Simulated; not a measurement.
An input:

```yaml
crystal:
  lattice:
    - [3.5127016061, 0.0, 0.0]
    - [-1.756350803, 3.0420888268, 0.0]
    - [0.0, 0.0, 2.1538861153]
  atoms:
    - { symbol: Be, position: [1.0, 1.0, 1.0] }
    - { symbol: Be, position: [0.3333333333, 0.6666666667, 0.5] }
    - { symbol: Be, position: [0.6666666667, 0.3333333333, 0.5] }
hamiltonian:
  xc: pbesol
  pseudopotentials:
    kind: paw
    paw:
      Be: "pseudopotentials/Be.paw"
basis:
  ecutwfc: 420
  fft_grid_basis: typed
kpoints:
  mp_grid: { grid: [12, 12, 16], shift: [0, 0, 0] }
magnetization:
  spin_polarized: false
scf:
  occupations: { method: fermi_dirac, width: 0.1 }
  lower_state_search: "off"
output:
  stress: true
  write_density: true
  write_potential: true
  elf: true
  volumetric_format: npy
```

Output

```
Warning: the record states the generating functional pbe (its physics header spells it `PBE`), which answers neither for hamiltonian.xc's functional nor for the pbesol family's — results may be inconsistent (PPs are generated against a specific XC)
Engine: dft, aarch64-unknown-linux-gnu
Pseudopotentials: kind: paw
Pseudopotential: Be, paw, valence charge 2, recommended cutoff 420 eV (normal) 
Functional definition: PBEsol
  exchange = pbesol_x
  correlation = pbesol_c
Crystal: 3 atoms, lattice volume = 23.016 Å³
Basis set: ecut = 420 eV, 445 PW (Γ)
Bands: 7, of which v1, the nominal top of the filled ones, is band 3 counted from 1 (2 counted from 0)
Symmetry: 24 space group operations
Space group: P6/mmm (ITA 191), of the structure as read, at distance tolerance 2.8e-5 Å
k-points: 171 of 2304
Non-local potential: Be, projectors of the file, l = 0: 2, l = 1: 2, l = 2: 1
PAW form: soft (Blöchl's): semilocal exchange-correlation on the pseudo side does not see the compensation charge
PAW frozen core: Be, regenerated for the run's functional, and the local potential with it (the file was generated under x = pbe(κ = 0.804, μ = 0.2195149727645171), c = pbe(β = 0.06672455060314922))
PAW one-centre angular grid: Be, 110 points (default); XC on 64 Gauss nodes
Initial density: superposition of atomic densities (neutral atoms: chi_scale 0, normalization atom), corrected by the library's trained network
Initial wavefunctions: pseudopotential atomic-orbital guess
Functional: x = pbesol(κ = 0.804, μ = 0.12345679012345678), c = pbesol(β = 0.046)
SCF iter   1: F=—  HF=-270.479094 eV  |F-HF|=—  |Δ(HF+E_count)|=         —  Δρ=2.42e-3  dr2=1.28e-3  ethr=1.77e-3  ⟨swp⟩=5.5  Hψ=9313  notcnv=0
SCF iter   2: F=—  HF=-270.478744 eV  |F-HF|=—  |Δ(HF+E_count)|=   3.50e-4  Δρ=1.45e-3  dr2=4.69e-4  ethr=2.13e-5  ⟨swp⟩=1.1  Hψ=2603  notcnv=0
SCF iter   3: F=—  HF=-270.478522 eV  |F-HF|=—  |Δ(HF+E_count)|=   2.22e-4  Δρ=7.32e-5  dr2=2.13e-6  ethr=7.81e-6  ⟨swp⟩=1.7  Hψ=1522  notcnv=0
SCF iter   4: F=—  HF=-270.478520 eV  |F-HF|=—  |Δ(HF+E_count)|=   1.65e-6  Δρ=2.00e-5  dr2=9.29e-8  ethr=3.55e-8  ⟨swp⟩=2.3  Hψ=1676  notcnv=0
iter 5 did not close the SCF: its close was put off for the readings that it lacked (scf_convergence_deferred on its scf_iter line)
SCF iter   5: F=-270.478520 eV  HF=-270.478520 eV  |F-HF|=1.12e-8  |Δ(HF+E_count)|=   1.07e-7  Δρ=5.14e-6  dr2=6.74e-9  ethr=1.55e-9  ⟨swp⟩=1.7  Hψ=1468  notcnv=0
SCF iter   6: F=-270.478520 eV  HF=-270.478520 eV  |F-HF|=2.25e-10  |Δ(HF+E_count)|=   8.91e-9  Δρ=7.45e-7  dr2=1.51e-10  ethr=1.12e-10  ⟨swp⟩=3.9  Hψ=4805  notcnv=0
SCF 1 converged in 6 iterations: F = -270.478520 eV  dr2 = 1.51e-10
SCF converged after 6 iterations
Free energy (F): -270.478520 eV
Harris-Foulkes:  -270.478520 eV  (|F-HF|=2.25e-10)
Internal energy: -270.460688 eV  (E = F + TS)
E sigma→0 (E₀):  -270.469604 eV
Entropy (-TS):   -0.017832 eV (-5.944 meV/atom)
Fermi energy:    9.075269 eV
--- Per-component energies (eV) ---
  E_band       = 19.812361
  E_kinetic    = 64.650300
  E_local      = 8.887899  (includes V_loc(G=0)·N_el)
  E_nonlocal   = 13.551697
  E_hartree    = 0.095673
  E_xc         = -59.582736
  E_vxc        = -63.291124  (∫ρ·V_xc dr)
  E_paw        = -171.783561  (= ΣΔE_a)
  E_vpaw       = -4.177747  (= ΣTr[D̂ρ^β])
  E_aug_tail   = -0.000002  (compensation charges beyond the density's cutoff)
  E_ewald      = -126.308553
  E_core_change = 0.028594  (= ΣΔE_core)
  E_smearing   = -0.017832  (= −TS)
  E_closure    = 0.000000  (closes the sum)
  Σ components = -270.478520   (vs F -270.478520, Δ=0.00e0)
--- Stress (GPa, compression-positive) ---
        5.408590      -0.000000       0.000000
       -0.000000       5.408590       0.000000
        0.000000       0.000000       4.505654
  P = ⅓ Tr σ = 5.1076 GPa (51.076 kbar)
--- Band table (eV; the first three rows and the last of 171) ---
  k-point 0: bands = ["-3.1095", "7.7127", "7.7127", "7.9412", "7.9412", "14.8268", "15.0847"]
  k-point 1: bands = ["-3.0177", "7.8279", "7.8279", "8.0637", "8.0637", "14.4897", "15.0203"]
  k-point 2: bands = ["-2.7423", "8.1717", "8.1717", "8.4308", "8.4308", "13.4434", "14.8381"]
  k-point 170: bands = ["4.6473", "5.7758", "5.7758", "9.0336", "9.0336", "11.2679", "17.1042"]
```

Cost: the PBEsol equation of state behind this (3 atoms in its input) took 1.5 s on 2 threads of Arm Neoverse V1. The host was shared, so the time is rough. The program was a development build.
